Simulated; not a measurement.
## Competing defect configurations in chalcopyrite ZnSiP2, charge +1

Calculated with an electronic-structure code (density functional theory, PAW, plane waves); no spin–orbit coupling unless a column names it. Supercell Zn16Si16NaP32, charge +1, a = 10.705 Å, b = 10.705 Å, c = 10.445 Å, α = 90.00°, β = 90.00°, γ = 90.00°, the single k point (¼, ¼, ¼) without its symmetry partners. All starts hold the same atoms, so total energies compare directly. Each was relaxed with PBEsol in a fixed cell; other functionals are single points on PBEsol atoms.

Starts (places in fractions of the cell):
- start 1: Na started on a Si site and Si started in the widest void, 2.30 Å apart on the ideal sites at (0.500, 0.500, 0.500; 0.625, 0.375, 0.625)
- start 2: Na started on a P site and P started in the widest void, 2.30 Å apart on the ideal sites at (0.618, 0.625, 0.625; 0.500, 0.500, 0.758)
- start 3: Na started on a Zn site and Zn started in the widest void, 2.30 Å apart on the ideal sites at (0.500, 0.250, 0.250; 0.375, 0.125, 0.125)

Question: Which start is likely to end lowest, and by about how much?

Answer: PBEsol: start 2, start 3 (one structure), by 1.85 eV over the next; r²SCAN: start 2, start 3 (one structure), by 2.46 eV over the next.

```
  start  PBEsol energy above the lowest (eV)  r²SCAN energy above the lowest (eV)  moment (μB; PBEsol, r²SCAN)      nearest atoms at the end (Å)
start 1                                 1.85                                 2.46                  0 (no spin)  P 2.58, P 2.64, Si 2.75, Zn 2.91
start 2                                 0.00                                 0.00                  0 (no spin)    P 2.41, P 2.42, P 2.46, P 2.46
start 3                                 0.00                                 0.00                  0 (no spin)    P 2.41, P 2.42, P 2.46, P 2.46
```

The functionals agree on the lowest. By r²SCAN the Boltzmann weight of the second against the lowest is about 4e-13 at 1000 K, before site counts and vibrations. In start 1, start 2, start 3 an atom moved over 1.2 Å, so the end is another structure than the start's name says.

Nearest atoms count from the first placed atom, else from the first vacant site. Each end is a point of small forces, not tested as a minimum, and a lower structure may exist that no start reached.

Wall-clock times with 65 atoms in the input: r2SCAN single point (3 runs), 53 s each; PBEsol relaxation (3 runs), 3 to 4.4 min each. They ran on 7 threads of Arm Neoverse V2. Launch command: `dft run in.yaml --threads 7 --pin off --max-ram 13300MiB --runs-dir r --events-out ev --progress --plain`. The times give a sense of scale, and aren't a controlled comparison. The hosts were shared, so the times are rough. The program was a development build.
